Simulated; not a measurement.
Free-standing sheet of GaPCl2 (a trial structure of the chair type), cell area 13.386 Å²:

```xyz
4
Lattice="3.9316 0.0000 0.0000 -1.9658 3.4048 0.0000 0.0000 0.0000 33.9867" Properties=species:S:1:pos:R:3 pbc="T T F"
Ga    0.0000    2.2699   16.3936
P     1.9658    1.1349   15.6409
Cl    0.0000    2.2699   18.5399
Cl    1.9658    1.1349   13.5755
```

The calculation used DFT PBE+D3(BJ), scalar-relativistic, plane waves, PAW. Plane waves to 420 eV, a k mesh through Γ of 9×9×1 on the computed 4-atom cell and Gaussian smearing (0.02 eV); no spin polarisation. The sheet is isolated along c (Coulomb cut-off).

In an external field along +c, atoms held, its energy changes by 15.325 meV a cell at +0.2 V/Å and by -32.347 meV at −0.2 V/Å.

Problem. What dipole and polarisability along c does the sheet have?

Solution. ΔE = −pF − αF²/2. The odd part gives p = −[ΔE(+F) − ΔE(−F)]/(2F) = -0.1192 e·Å a cell (-0.572 D; the two faces differ). The even part gives α = −[ΔE(+F) + ΔE(−F)]/F² = 0.4256 e·Å²/V.

Problem. What thickness does that polarisability stand for?

Solution. α/(ε0·A) = 0.4256 × 180.95/13.386 = 5.75 Å. For a slab of thickness t and dielectric constant ε this equals t(1 − 1/ε), so it is the thickness over which the sheet would screen the field wholly.

Problem. Predict the energy change at +0.35 V/Å.

Solution. −p·0.35 − α·0.35²/2 = 15.65 meV; the calculation gives 15.63 meV, so the response is still linear.

Timing: 4 timed runs behind this (PBE+D3(BJ) single point; inputs of 4 atoms) took 25 to 67 s of wall time each, on one thread (processor not recorded). The program was a development build.
